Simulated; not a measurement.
**Core-electron binding energies in SrHfO₃**

Cell: a COD entry, ions relaxed with PBE at fixed cell, repeated to a supercell; a hole's nearest image is 8.2 Å away.

Space group Pm-3m (No. 221); a = 4.1138 Å.

```
site  Wyckoff  site symmetry       x       y       z
 Sr1       1b           m-3m  0.5000  0.5000  0.5000
 Hf9       1a           m-3m  0.0000  0.0000  0.0000
 O17       3d         4/mm.m  0.5000  0.0000  0.0000
```

One atom of each set is listed; the run and its k-mesh use a cell of 40 atoms with edges of 8.23, 8.23, 8.23 Å.

The numbers come from a DFT calculation (PBE, plane waves and PAW, scalar-relativistic, 420 eV cutoff, Γ-centred 3×3×3 k-points, fixed occupations).

Each value is a total-energy difference between the cell with one core hole and the ground state (ΔSCF), counted from the top of the valence band. The valence electrons get no spin in the cell with the hole, so they can't polarise against the unpaired core electron; that puts absolute values high, by some tenths of an eV and in some cases by about 1 eV. The periodic images are corrected with the calculated ε∞ = 4.38.

Question: Give the Sr 3d, Hf 4f, O 1s lines of each distinct site.

Answer: 

| line | atom | first shell | E_B (eV) | j = l + ½ / j = l − ½ (eV) |
| --- | --- | --- | --- | --- |
| Sr 3d | 1 | 12 O at 2.91 Å | 131.6 | 130.9 / 132.7 |
| Hf 4f | 9 | 6 O at 2.06 Å | 14.8 | 14.1 / 15.7 |
| O 1s | 17 | 2 Hf at 2.06 Å, angle 180°; also 4 Sr at 2.91 Å | 527.4 | – |

For p, d and f shells E_B is the weighted mean of the two lines, whose splitting comes from the free atom's Dirac orbitals.

The program doubts some values: the potential far from the hole hasn't levelled off. Absolute PBE values can be off by an eV or more, and the 3d and 4f lines of heavy atoms by several eV. Multiplets, satellites and widths aren't calculated.

This high-symmetry form of SrHfO3 is unstable when cold, to tilts of the octahedra. The symmetry of the cell holds that distortion back, wholly or in part, and it would change the field gradients, the more the larger the distortion.

Hardware: 1 thread of Arm Neoverse V2 (aarch64; 8 cores open to the job, memory cap 3.0 GiB, no GPU), a shared host with a load of 0.5 a core. Wall time 4.9 min, CPU time 4.9 min, peak memory 1.5 GiB.
